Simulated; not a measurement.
Runs of the program on CoS2. It takes space group Fm-3m (No. 225, cubic). The conventional cell has a = 5.704 Å, b = 5.704 Å, c = 5.704 Å, α = 90.00°, β = 90.00°, γ = 90.00°. Co (site symmetry m-3m) is surrounded by 8 S at 2.47 Å. S (site symmetry -43m) has 4 Co at 2.47 Å as nearest neighbours. Measurements of this composition are mostly on another form, of space group No. 205.

| level | spin | U | fixed moment (μB) | gap on the mesh (eV) | pressure (GPa) | moment (μB) |
| --- | --- | --- | --- | --- | --- | --- |
| LDA+U | collinear, ferromagnetic start | Co d U = 8 eV | - | none | (b) | (a) |
| PBEsol+U | collinear, ferromagnetic start | Co d U = 4 eV | - | none | -0.9 | 1.67 |
| PBEsol+U | non-collinear, random start, SOC | Co d U = 6 eV | - | none | 3.4 | - |
| PBEsol+U | collinear, ferromagnetic start | Co d U = 4 eV | 3 | - | 4.6 | 3.00 |

Alike in all rows: task single point; potentials or basis built-in PAW; cell as given; k mesh 6 × 6 × 6; cutoff (eV) 420; smearing gaussian 0.05 eV.

Q: Estimate the missing entries.

A: (a) 1.69; (b) 3.0.

Caveats: the magnetic or orbital state may not be the lowest; the PAW data sets come from PBE, with cores solved anew for the run's functional, which leaves a small shift of forces and pressure; a cell with one magnetic atom can't hold antiferromagnetic order, which such compounds often take (some runs); the thresholds are loose for stress (some runs); moments are unreliable in this version under spin-orbit coupling with a hybrid or U, so they aren't listed (some runs); the total moment is fixed, so each spin has its own Fermi level (some runs).

A gap of «none» marks a metal or a gap under the smearing width.

Wall-clock times with 3 atoms in the input: LDA+U single point, 6.8 s; PBEsol+U single point (2 runs), 6.9 to 10 s each; PBEsol+U single point with spin-orbit coupling, 57 s. They ran on 2 threads of Arm Neoverse V1. Launch command: `dft run input.yaml --threads 2 --pin off --max-ram 5632MiB --backend cpu --events-out ev --progress --plain --runs-dir out`. The times give a sense of scale, and aren't a controlled comparison. The hosts were shared with other jobs. The program was a development build.
